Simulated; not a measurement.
Theory: DFT PBE, scalar-relativistic, plane waves, PAW. Settings: cutoff 420 eV, Γ-centred meshes spaced at most about 0.3 Å⁻¹, and about 0.25 Å⁻¹ or finer for metals (2π included), Gaussian smearing. No spin polarisation.

Temperature and zero-point effects are left out.

Compare these two cells of Zn2SbO4, each relaxed at this level.

A.

```
Zn Sb O
1.0
     1.68645    0.97367   11.91520
    -1.68645    0.97367   11.91520
     0.00000   -1.94734   11.91520
Zn Sb O
2 1 4
Direct
  0.86501 0.86501 0.86501
  0.13500 0.13500 0.13500
  0.00000 0.00000 0.00000
  0.20023 0.20023 0.20023
  0.79977 0.79977 0.79977
  0.36084 0.36084 0.36084
  0.63916 0.63916 0.63916
```

B.

```
Zn Sb O
1.0
     5.25790    0.00000    0.00000
     0.00000    9.86008    0.00000
     0.00000    0.00000    3.40617
Zn Sb O
4 2 8
Direct
  0.98019 0.67450 0.50000
  0.01981 0.32550 0.50000
  0.51981 0.17450 0.50000
  0.48019 0.82550 0.50000
  0.50000 0.50000 0.00000
  0.00000 0.00000 0.00000
  0.18458 0.37212 0.00000
  0.81542 0.62788 0.00000
  0.35317 0.61798 0.50000
  0.64683 0.38202 0.50000
  0.31542 0.87212 0.00000
  0.68458 0.12788 0.00000
  0.85317 0.88202 0.50000
  0.14683 0.11798 0.50000
```

Question: Which would you expect to be lower, and how large is the difference?

Answer: B is lower, by 125 meV/atom. A has space group R-3m (No. 166), 16.8 Å³/atom and no gap on its mesh; B has space group Pbam (No. 55), 12.6 Å³/atom and no gap. Counting O atoms around Sb and Zn (those within 1.25 times the shortest such distance or 1.15 times the sum of covalent radii, 1.27 where that leaves under three; a plus sign parts nearer from farther groups), A has Zn 3+1, Sb 6 and B has Zn 4, Sb 6. Both come from invented guesses.

No dispersion correction is applied, so the spacing and binding between layers, chains or molecules are poorly described (R-3m), and this can change margins and order among such cells. Spin–orbit coupling, which can matter for Sb, is left out. In R-3m an odd number of electrons in the primitive cell allows no gap without spin; a larger cell or a magnetic state could open one. A magnetic state wasn't ruled out in cells without spin, among them R-3m. Cells relaxed within their symmetry can be saddle points.
